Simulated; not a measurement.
**CaS (rocksalt) under strain**

CaS built on the rocksalt prototype, relaxed with r2SCAN in a PAW code. It is cubic, Fm-3m (No. 225); a = 5.696 Å in the conventional setting, 23.10 Å³ an atom. Ca is surrounded by 6 S at 2.85 Å; S is surrounded by 6 Ca at 2.85 Å.

The axes x, y and z are those of this cell:
```
CELL_PARAMETERS angstrom
0.00000 2.84795 2.84795
2.84795 0.00000 2.84795
2.84795 2.84795 0.00000
ATOMIC_POSITIONS crystal
Ca 0.00000 0.00000 0.00000
S 0.50000 0.50000 0.50000
```

Unstrained: The PBE gap is indirect, 2.363 eV (Γ to X), below the direct gap of 3.169 eV at X. r2SCAN gives an indirect gap of 2.801 eV, from Γ to X; the least direct gap is 3.629 eV at X. The HSE06 gap is indirect, 3.411 eV (Γ to X), below the direct gap of 4.317 eV at X. Meshes: PBE 8×8×8, r2SCAN 8×8×8, HSE06 6×6×6. Strains are changes of length per length, and xy shears are angles. After each strain the atoms were relaxed again with r2SCAN within the symmetry that the strain leaves, so tilts or polar shifts that break it weren't tested; points keep the names that they have in the unstrained zone. No spin polarisation and no zero-point or thermal motion.

Changes of the least gap in eV (an overlap counts as a negative gap):
```tsv
strain	volume change (%)	space group	PBE	r2SCAN	HSE06	G0W0@PBE (mesh)	energy rise, r2SCAN (meV/atom)
xy shear, engineering strain (angle) -2.5 %	0.0	Immm	-0.068	-0.072	-0.073	-0.07	1.6
isotropic +4.0 % on every length	+12.5	Fm-3m	+0.214	+0.220	+0.233	+0.30	56.4
isotropic -1.0 % on every length	-3.0	Fm-3m	-0.070	-0.072	-0.076	-0.10	4.1
epitaxial -2.0 % in the xy plane, free normal strain +0.71 %	-3.3	I4/mmm	-0.090	-0.094	-0.094	-0.13	9.4
uniaxial +2.0 % along [111]	+2.0	R-3m	+0.007	+0.006	+0.008	+0.02	3.1
```
Unstrained, G0W0@PBE with 192 empty bands, a screening cutoff of 150 eV and a 4×4×4 mesh gives 4.11 eV on its mesh; the band count follows the volume. G0W0 here is at a finite number of bands, screening cutoff and k mesh, not at the basis limit.

Xy shear, engineering strain (angle) -2.5 %. HSE06: the gap goes from 3.411 to 3.338 eV (-0.073 eV); with r2SCAN the top three valence levels at Γ, degenerate before, become 1+1+1 from the top over 135 meV. Stress change with r2SCAN, compression positive: xx +0.01, yy +0.01, zz -0.02, xy +0.91 GPa.

Isotropic +4.0 % on every length. HSE06: the gap goes from 3.411 to 3.644 eV (+0.233 eV). Stress change with r2SCAN, compression positive: xx -5.66, yy -5.66, zz -5.66 GPa. For HSE06, dE_g/d ln V = 2.0 eV over this step.

Isotropic -1.0 % on every length. HSE06: the gap goes from 3.411 to 3.335 eV (-0.076 eV). Stress change with r2SCAN, compression positive: xx +1.97, yy +1.97, zz +1.97 GPa. For HSE06, dE_g/d ln V = 2.5 eV over this step.

Epitaxial -2.0 % in the xy plane, free normal strain +0.71 %. HSE06: the gap goes from 3.411 to 3.317 eV (-0.094 eV); with r2SCAN the top three valence levels at Γ, degenerate before, become 2+1 from the top over 29 meV. Stress change with r2SCAN, compression positive: xx +3.46, yy +3.46, zz +0.01 GPa.

Uniaxial +2.0 % along [111], other directions held. HSE06: the gap goes from 3.411 to 3.419 eV (+0.008 eV); with r2SCAN the top three valence levels at Γ, degenerate before, become 2+1 from the top over 108 meV. Stress change with r2SCAN, compression positive: xx -1.17, yy -1.17, zz -1.17, xy -0.49, xz -0.49, yz -0.49 GPa.

The meshes of the hybrids are coarse, so their gaps aren't converged to the digits shown.

The splittings at Γ are without spin-orbit coupling, which regroups them where it is of like size or larger.

Time and hardware: 24 timed runs behind this (inputs of 2 atoms) took 2.5 s to 3.5 min of wall time each (median 21 s), on 2 threads (processor not recorded). Of these: PBE single point (6 runs), 2.5 to 6.7 s each; r2SCAN single point (6 runs), 4.7 to 12 s each; HSE06 single point (6 runs), 1.8 to 3.5 min each. Launch command: `dft run input.yaml --threads 2 --pin off --max-ram 2211MiB --backend cpu --events-out ev --progress --plain --runs-dir out`. The times give a sense of scale, and aren't a controlled comparison. The program was a development build.
